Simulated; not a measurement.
Computed with an electronic-structure code, DFT PBE, scalar-relativistic, plane waves, PAW. All cells share a 420 eV cutoff and Γ-centred k meshes spaced about 0.3 Å⁻¹ or finer (0.25 for metals, 2π included). No spin polarisation in the final relaxations.

All energies are static (0 K, no zero-point motion). All come from trial cells, and lower structures may exist.

Question: Which of these relaxed structures of Ta2NiP4 is the lowest in energy?
A.

```
CELL_PARAMETERS angstrom
-2.96458 2.96458 3.20030
2.96458 -2.96458 3.20030
2.96458 2.96458 -3.20030
ATOMIC_POSITIONS crystal
Ta 0.75000 0.25000 0.50000
Ta 0.25000 0.75000 0.50000
Ni 0.00000 0.00000 0.00000
P 0.26471 0.26471 0.52943
P 0.26471 0.73529 0.00000
P 0.73529 0.73529 0.47057
P 0.73529 0.26471 0.00000
```

B.

```
CELL_PARAMETERS angstrom
-2.88252 2.88252 3.22126
2.88252 -2.88252 3.22126
2.88252 2.88252 -3.22126
ATOMIC_POSITIONS crystal
Ta 0.50000 0.00000 0.50000
Ta 0.00000 0.50000 0.50000
Ni 0.50000 0.50000 0.00000
P 0.50000 0.50000 0.50000
P 0.00000 0.00000 0.50000
P 0.50000 0.00000 0.00000
P 0.00000 0.50000 0.00000
```

C.

```
CELL_PARAMETERS angstrom
3.32132 0.00000 0.00000
-1.66066 2.87635 0.00000
0.00000 0.00000 11.03617
ATOMIC_POSITIONS crystal
Ta 0.00000 0.00000 0.23918
Ta 0.00000 0.00000 0.76082
Ni 0.00000 0.00000 0.50000
P 0.66667 0.33333 0.38643
P 0.33333 0.66667 0.61357
P 0.33333 0.66667 0.91519
P 0.66667 0.33333 0.08481
```

Answer: C. It has space group P-3m1 (No. 164); the next, B, with space group I4/mmm (No. 139), lies 0.31 eV/atom higher. Counting P atoms around Ni and Ta (those within 1.25 times the shortest such distance or 1.15 times the sum of covalent radii), the lowest has Ta 6, Ni 6 and the next has Ta 8, Ni 8.

These runs have no spin–orbit coupling, which can matter for Ta. Trial moments died out on the coarse mesh in P-3m1 and I4/mmm; another magnetic start might hold. Cells relaxed within their symmetry can be saddle points; a later kick test found a lower structure for Ta2NiP4 P-3m1.

Some structure types and database cells were kept out of the candidates from the start, so a known form may be missing.

Timing: 6 of the runs behind this (PBE cell relaxation; inputs of 7 atoms) took 90 s to 2.5 min of wall time each (median 2 min), on one thread of Arm Neoverse V1. Launch command: `dft run input.yaml --threads 1 --pin off --max-ram 2560MiB --backend cpu --events-out ev --progress --plain --runs-dir out`. The hosts were shared, so the times are rough. The program was a development build.
